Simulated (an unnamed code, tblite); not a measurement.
KCdCl3: GFN1-xTB, run from Python

These are simulated results from tblite 0.8.0, not measurements. The cell was built from a prototype and was relaxed with r2SCAN in plane waves (unnamed code). It may be hypothetical. All runs are without spin polarisation.

It is cubic, Pm-3m (No. 221); conventional cell a = 5.191 Å, 27.97 Å³ an atom. Around K lie 12 Cl at 3.67 Å; around Cd lie 6 Cl at 2.60 Å; around Cl lie 2 Cd at 2.60 Å and 4 K at 3.67 Å.

tblite solves periodic systems at the zone centre alone, so the script builds a cluster of 2×2×2 conventional cells (40 atoms), which folds in a coarse mesh of k points.

run.py reads:

```python
import json
from ase import Atoms
from ase.build import make_supercell
from ase.units import Bohr, GPa, Hartree
from tblite.interface import Calculator

atoms = Atoms(['K', 'Cd', 'Cl', 'Cl', 'Cl'],
              cell=[[5.19090873, 0.0, 0.0], [0.0, 5.19090873, 0.0], [0.0, 0.0, 5.19090873]],
              scaled_positions=[[0.0, 0.0, 0.0], [0.5, 0.5, 0.5], [0.5, 0.5, 0.0], [0.5, 0.0, 0.5], [0.0, 0.5, 0.5]],
              pbc=True)
cluster = make_supercell(atoms, [[2, 0, 0], [0, 2, 0], [0, 0, 2]])
calc = Calculator('GFN1-xTB', cluster.numbers, cluster.positions / Bohr, lattice=cluster.cell[:] / Bohr, periodic=cluster.pbc)
calc.set('temperature', 0.02 / Hartree)
calc.set('max-iter', 150)
res = calc.singlepoint()
levels = res.get('orbital-energies') * Hartree
nv = round(res.get('orbital-occupations').sum() / 2)
cells = len(cluster) // len(atoms)
out = {'energy_per_cell': res.get('energy') * Hartree / cells, 'homo': levels[nv - 1], 'lumo': levels[nv],
       'stress': (-res.get('virial') * Hartree / cluster.get_volume() / GPa).tolist(), 'charges': res.get('charges')[:len(atoms)].tolist(), 'electrons': 2 * nv / cells}
json.dump(out, open('results.json', 'w'))
for key, value in out.items():
    print(key, value)
```

Command: `python run.py`.

What it printed:

```
------------------------------------------------------------
  cycle        total energy    energy error   density error
------------------------------------------------------------
      1     -113.6508876401  -1.1346528E+02   5.4622797E-01
      2     -113.6610115205  -1.0123880E-02   3.0802531E-01
      3     -111.9916868586   1.6693247E+00   1.4186351E-01
      4     -113.7780505598  -1.7863637E+00   5.6108639E-02
      5     -111.3285112906   2.4495393E+00   7.2822825E-01
      6     -113.7928758912  -2.4643646E+00   2.9601554E-02
      7     -113.8077934968  -1.4917606E-02   1.1556716E-02
      8     -113.8078442091  -5.0712231E-05   1.1268944E-02
      9     -113.8087199386  -8.7572957E-04   2.1205946E-03
     10     -113.8089026049  -1.8266631E-04   3.7213681E-04
     11     -113.8089161030  -1.3498055E-05   3.2904650E-05
     12     -113.8089160512   5.1760836E-08   5.0456760E-05
     13     -113.8089161780  -1.2674103E-07   1.7386116E-05
------------------------------------------------------------

energy_per_cell -387.11229389173246
homo -3.4497271692358766
lumo -2.7918542469261163
stress [[-2.918927876969176, -0.00011458982640910948, -0.00011458982638742961], [-0.00011458982640906815, -2.918927876969209, -0.00011458982648913727], [-0.00011458982638749368, -0.00011458982648911416, -2.9189278769691636]]
charges [0.47034652498978485, 0.6983992390951812, -0.3893922495761154, -0.3893922495761223, -0.3893922495761146]
electrons 24.0
```

The cycle table is in hartree for the whole cluster, and the lines after it are in eV (the energy for one cell). The printed stress is in GPa and positive in compression, and the pressure is its mean diagonal.

GFN1-xTB gives a gap of 0.66 eV. On the same cell, plane-wave PBE (unnamed code, 6×6×6 k points and the special points) gives a gap of 1.86 eV and r2SCAN a gap of 2.57 eV; on shared hosts these took about 4.9 and 13 core-seconds on the 5-atom cell. Semilocal gaps usually lie below measured ones. xTB was fitted to molecules, so gaps, charges and pressures of solids can be far off, and the gap also depends on the size of the cluster.

The same script was run on cells scaled at fixed shape and fractional coordinates:

```tsv
volume (Å³/atom)	energy (meV/atom)	pressure (GPa, positive in compression)	gap (eV)
24.62	-31.7	0.28	1.28
26.30	-24.2	-1.61	0.94
27.97	0.0	-2.92	0.66
29.65	35.1	-3.81	0.42
31.33	78.5	-4.42	0.24
```

A Birch-Murnaghan fit puts the minimum at 24.82 Å³/atom, 11.3 % below the given cell, with a bulk modulus of 31.4 GPa at fixed shape.

xTB was fitted mostly to molecules, and a small cluster samples few k points, so gaps, pressures and kinks along a curve can be far from a solid's.

The runs are scalar-relativistic, without spin-orbit coupling.
